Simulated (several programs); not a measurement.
## What each method gives for PtS2 (1T monolayer)

PtS2 as a 1T monolayer, relaxed with r2SCAN in the unnamed code, was computed with several methods. In-plane lattice: a = 3.538 Å, b = 3.538 Å, γ = 120.0°; thickness between the outer nuclei 2.48 Å. Pt has 6 S at 2.39 Å; S has 3 Pt at 2.39 Å. All values are calculated for a non-magnetic cell, which may be hypothetical.

```yaml
crystal:
  lattice:
    - [3.53800, 0.00000, 0.00000]
    - [-1.76900, 3.06400, 0.00000]
    - [0.00000, 0.00000, 29.68496]
  atoms:
    - { symbol: Pt, position: [0.00000, 0.00000, 0.30318] }
    - { symbol: S, position: [0.33333, 0.66667, 0.34494] }
    - { symbol: S, position: [0.66667, 0.33333, 0.26142] }
```
Two periodic directions, a and b.

Gaps and times are for a single point on this cell. Times are rough, from shared hosts (Arm Neoverse V1), and each method has its own mesh and cell size. PM6 (MOPAC), PM7 (MOPAC), GFN1-xTB (tblite), GFN2-xTB (tblite) treat a cluster of cells at its zone centre, which samples few k points: where these miss a band edge, the gap comes out too large for that reason alone. Gaps from k meshes are read at a limited set of points (mesh, symmetry points, PBE's band edges), so each method's own least gap may be somewhat smaller. xTB and the PM methods were fitted mostly to molecules, and can miss a solid's gap by electronvolts. Minimal bases can be far off for gaps. Times of the plane-wave ladder aren't listed, since it ran on unlike processors and cards. GLLB-SC's gap includes the derivative discontinuity. d marks a direct gap, i an indirect one (no mark: not told apart), a dash a value that wasn't computed or didn't pass its checks.

```tsv
method	kind	gap (eV)	atoms computed	processor time
GFN1-xTB (tblite)	tight binding	1.90	cluster	–
GFN2-xTB (tblite)	tight binding	1.47	cluster	–
light PBE (260 eV and a coarse mesh)	light plane-wave	1.80 i	3	3.3 s
PBE+SOC	semilocal	1.77 i	3	–
LDA	semilocal	1.72 i	3	–
PM6 (MOPAC)	semi-empirical	4.99	cluster	–
PBE/single zeta (GPAW)	small basis	1.80 i	3	–
PBE	semilocal	1.81 i	3	–
PM7 (MOPAC)	semi-empirical	6.18	cluster	–
LC-ωPBE	hybrid	7.48 i	3	–
PBE0	hybrid	3.34 i	3	–
HSE06	hybrid	2.67 i	3	–
Hartree-Fock	exact exchange	8.40 i	3	–
r2SCAN	semilocal	2.05 i	3	–
HSE06+SOC	hybrid	2.67 i	3	–
GLLB-SC (GPAW)	model potential	2.86	3	–
```

Against HSE06 (2.67 eV) and with closed or daggered gaps left aside, the nearest gap at the points sampled is that of HSE06+SOC (0.00 eV) and the farthest that of Hartree-Fock (+5.73 eV). HSE06 is only a yardstick of convenience, and nearness to it can be luck.

Only the rows marked +SOC include spin-orbit coupling.
